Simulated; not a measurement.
## Calculated electrostatic potentials at the Ti nuclei for Ti5Si3 under strain

Cell: a structure deposited in the COD, relaxed with PBE at fixed cell and then changed (z compressed by 2 %, ions relaxed).

```yaml
crystal:
  lattice:
    - [7.46500, 0.00000, 0.00000]
    - [-3.73250, 6.46488, 0.00000]
    - [0.00000, 0.00000, 5.05876]
  atoms:
    - { symbol: Ti, position: [0.33333, 0.66667, 0.00000] }
    - { symbol: Ti, position: [0.66667, 0.33333, 0.50000] }
    - { symbol: Ti, position: [0.66667, 0.33333, 0.00000] }
    - { symbol: Ti, position: [0.33333, 0.66667, 0.50000] }
    - { symbol: Ti, position: [0.24910, 0.00000, 0.25000] }
    - { symbol: Ti, position: [0.24910, 0.24910, 0.75000] }
    - { symbol: Ti, position: [0.00000, 0.24910, 0.25000] }
    - { symbol: Ti, position: [0.75090, 0.00000, 0.75000] }
    - { symbol: Ti, position: [0.75090, 0.75090, 0.25000] }
    - { symbol: Ti, position: [0.00000, 0.75090, 0.75000] }
    - { symbol: Si, position: [0.60779, 0.00000, 0.25000] }
    - { symbol: Si, position: [0.60779, 0.60779, 0.75000] }
    - { symbol: Si, position: [0.00000, 0.60779, 0.25000] }
    - { symbol: Si, position: [0.39221, 0.00000, 0.75000] }
    - { symbol: Si, position: [0.39221, 0.39221, 0.25000] }
    - { symbol: Si, position: [0.00000, 0.39221, 0.75000] }
```

Atoms are numbered from 1 in the order listed; like atoms form one site, named after its first atom.

The numbers come from a DFT calculation (PBE, plane waves and PAW, scalar-relativistic, 420 eV cutoff, Γ-centred 6×6×7 k-points, Fermi–Dirac smearing 0.05 eV).

The potential at a nucleus is that of all electrons and the other nuclei. A higher potential binds the core electrons more strongly, so differences between sites of one element are the initial-state part of core-level shifts.

(1) Rank the Ti sites by the potential at the nucleus, lowest first, and give each against the lowest.
A. atom 5: 5 Si at 2.57–2.75 Å, 10 Ti at 3.12–3.22 Å
B. atom 1: 2 Ti at 2.53 Å, 6 Si at 2.63 Å

Results:

(1) B (0.00 V), A (0.79 V).

Cost: the run behind this (16 atoms in its input) took 11 s on 4 threads of AMD EPYC 9R45 (Zen 5), with a peak memory of 1.2 GiB. The command was `dft run input.yaml --threads 4 --pin off --max-ram 8192MiB --backend cpu --events-out ev --progress --plain --runs-dir out`. The host was shared with other jobs. The program was a development build.
